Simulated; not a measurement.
**Cs2SnTe2: from a trial structure to a relaxed crystal**

These are results of DFT PBE, scalar-relativistic, plane waves, PAW, not measurements. Cutoff 420 eV, Γ-centred k mesh, Gaussian smearing, no spin polarisation in the final step.

The start puts Cs2SnTe2 on the ThCr2Si2 structure type (I4/mmm, No. 139), with Sn in place of Th, Cs in place of Cr, Te in place of Si, at a guessed volume.

```
CELL_PARAMETERS angstrom
-2.57286 2.57286 6.75056
2.57286 -2.57286 6.75056
2.57286 2.57286 -6.75056
ATOMIC_POSITIONS crystal
Cs 0.25000 0.75000 0.50000
Cs 0.75000 0.25000 0.50000
Sn 0.00000 0.00000 0.00000
Te 0.62600 0.62600 0.00000
Te 0.37400 0.37400 0.00000
```

Cell and atoms relax at zero pressure; the relaxation can't lower the symmetry of the start. After a coarse first stage the cell is made exact in the group found at 0.06 Å.

Formation energies are uncorrected and refer to the elements' standard structures at the same level.

(1) Which crystal results?

(2) What are its volume, energy, density and gap?

## Answers

(1) It keeps I4/mmm (No. 139). The result still has the ThCr2Si2 structure. Conventional cell: a = 5.475 Å, c = 15.488 Å. Cs is coordinated by 4 Te at 3.66 Å and 4 Cs at 3.87 Å; around Sn lie 8 Te at 4.13 Å and 8 Cs at 4.74 Å (next Sn at 5.48 Å); around Te lie 1 Te at 2.88 Å.

```
Cs Sn Te
1.0
    -2.73764    2.73764    7.74404
     2.73764   -2.73764    7.74404
     2.73764    2.73764   -7.74404
Cs Sn Te
2 1 2
Direct
  0.25000 0.75000 0.50000
  0.75000 0.25000 0.50000
  0.00000 0.00000 0.00000
  0.59313 0.59313 0.00000
  0.40687 0.40687 0.00000
```

(2) The volume per atom is 46.43 Å³, the density is 4.58 g/cm³ and the energy over the elements is -0.04 eV/atom. The gap on the 10×10×10 mesh is 0 eV (a metal).

The final run used a 10×10×10 mesh on its 5-atom cell and 0.10 eV smearing. The k mesh leaves about 4 meV/atom of noise in metals. Spin–orbit coupling is left out. Symmetry constrained the relaxation, so the result can be a saddle point.

Cost: 3 runs of about 6.7 core-minutes in all, on Arm Neoverse V1 (shared hosts).